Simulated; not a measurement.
Structure optimisation: silver, bcc

These are results of DFT, PBE, plane waves (420 eV) with PAW, scalar-relativistic, not measurements.

k-point mesh 14×14×14, Fermi-Dirac smearing 0.1 eV, no spin polarisation. Cell and atoms relax.

Starting structure:

```
Ag
1.0
    -1.62161    1.62161    1.62161
     1.62161   -1.62161    1.62161
     1.62161    1.62161   -1.62161
Ag
1
Direct
  0.00000 0.00000 0.00000
```

**Question.** What cell does the relaxation end in?

**Answer.** Im-3m with a = 3.303 Å; 18.02 Å³ per atom against 17.06 at the start (5.7 %).

**Question.** How much energy does the relaxation gain?

**Answer.** 15.7 meV per atom.

Path of the relaxation (the plane waves are chosen anew near the end, which can shift the energy a little):

```
step  E − E(final) (meV/atom)  V (Å³/atom)  P (GPa)  max force (eV/Å)
   0                    15.67       17.057     5.56             0.000
   1                     5.54       18.618    -2.58             0.000
   2                     0.44       18.094    -0.35             0.000
   3                     0.33       18.023    -0.01             0.000
   4                     0.00       18.023    -0.04             0.000
```

Cost: the PBE relaxation behind this took 9.8 s of wall time on one thread of Intel Xeon Platinum 8259CL (Skylake/Cascade Lake). Launch command: `dft run input.yaml --threads 1 --pin off --max-ram 3584MiB --backend cpu --events-out ev --progress --plain --runs-dir out`. The host was shared, and the program was a development build.
